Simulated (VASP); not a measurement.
Wanted: the native input for a VASP 6.6.1 run.

```
Task                   : single point
Functional             : LDA
Potentials or basis    : VASP PAW LDA potentials, release 64 (Pt, S)
Cutoff                 : 520 eV
k mesh                 : 6 × 6 × 6
Occupations            : gaussian, width 0.05 eV
Spin                   : collinear spin, ferromagnetic start
Starting moments       : [0.5, 0.0] μB
Further INCAR settings : ALGO = Fast; EDIFF = 1e-06; NBANDS = 19
```

The structure of PtS lies in POSCAR:

```
PtS
1.0
    0.0000000000      2.8954083300      2.8954083300
    2.8954083300      0.0000000000      2.8954083300
    2.8954083300      2.8954083300      0.0000000000
Pt S
1 1
Direct
    0.0000000000      0.0000000000      0.0000000000
    0.2500000000      0.2500000000      0.2500000000
```

The cell comes from a database or a generator and needn't be the stable form of this composition.

The input as run:

INCAR

```
PREC = Accurate
ENCUT = 520
EDIFF = 1E-6
ISMEAR = 0
SIGMA = 0.05
LREAL = F
LASPH = T
NELM = 80
ALGO = Fast
ISIF = 2
LWAVE = F
LCHARG = F
ISPIN = 2
MAGMOM = 0.5 0
LORBIT = 11
LMAXMIX = 4
GGA = CA
NBANDS = 19
```

KPOINTS

```
Automatic mesh
0
Gamma
  6 6 6
```

Potentials or basis: VASP PAW LDA potentials, release 64 (Pt, S).

Run with:

```console
$ cat potpaw_LDA.64/Pt/POTCAR potpaw_LDA.64/S/POTCAR > POTCAR
$ mpirun -np 1 vasp_std > vasp.out
```

It gave:

* Pressure: -19.4 GPa
* Band gap on the k mesh: none (metal or under the smearing width)
* Net moment: 0.00 μB per cell
* Valence electrons inside the program's atomic spheres: Pt 8.98; S 3.49

Caveat: so large a pressure means that the cell lies far from this level's equilibrium, or that cutoff or potentials fall short.

Run time: 14 s on 1 thread of AMD EPYC 9R45 (Zen 5), with other jobs on the host, peak memory 0.13 GiB.
